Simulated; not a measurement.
The calculation used DFT PBE, scalar-relativistic, plane waves, PAW. All cells share a 420 eV cutoff and Γ-centred k meshes spaced at most about 0.3 Å⁻¹ (about 0.25 or finer for metals, 2π included). No spin polarisation.

All energies are static (0 K, no zero-point motion).

Compare these two cells of Hf3TlS4, each relaxed at this level.

A. Space group R-3m (No. 166), trigonal, a = 3.644 Å, c = 44.336 Å. Hf on a site of symmetry 3m has 6 S at 2.57–2.58 Å; around Hf on a site of symmetry -3m lie 6 S at 2.57 Å; Tl is surrounded by 6 S at 3.62 Å and 6 Tl at 3.64 Å; S on its first site has 6 Hf at 2.57–2.58 Å; S on its second site has 3 Hf at 2.57 Å, 3 Tl at 3.62 Å and 9 S at 3.64 Å.

B. Space group P4/mmm (No. 123), tetragonal, a = 3.220 Å, c = 14.725 Å. Hf on a site of symmetry 4mm is surrounded by 4 S at 2.64 Å, 4 S at 2.87 Å and 5 Hf at 3.22–3.29 Å; Hf on a site of symmetry 4/mmm is surrounded by 8 S at 2.75 Å and 6 Hf at 3.22–3.29 Å; Tl has 4 Tl at 3.22 Å and 8 S at 3.55 Å; S on its first site has 4 Hf at 2.64 Å, 5 S at 3.09–3.22 Å and 4 Tl at 3.55 Å; S on its second site is surrounded by 8 Hf at 2.75–2.87 Å and 6 S at 3.09–3.22 Å.

Problem. Which form is favoured at zero pressure, and by what margin per atom?

Solution. A is lower, by 99 meV/atom. A has space group R-3m (No. 166), 21.2 Å³/atom and no gap on its mesh; B has Hf and Tl ordered on caesium chloride sites, space group P4/mmm (No. 123), 19.1 Å³/atom and no gap. Counting S atoms around Hf and Tl (those within 1.25 times the shortest such distance or 1.15 times the sum of covalent radii; the shortest distance is added where it is long for a bond), A has Hf 6, Tl 6 from 3.6 Å and B has Hf 8, Tl 8 from 3.5 Å. The lower one is the more open, so pressure narrows the difference. Both come from invented guesses.

Weakly bound directions are ill-defined at this level, which has no dispersion term (R-3m), and this can change margins and order among such cells. These runs have no spin–orbit coupling, which can matter for Hf and Tl. In R-3m, P4/mmm an odd number of electrons in the primitive cell allows no gap without spin; a larger cell or a magnetic state could open one. A magnetic state wasn't ruled out in cells without spin, among them R-3m, P4/mmm. Cells relaxed within their symmetry can be saddle points.
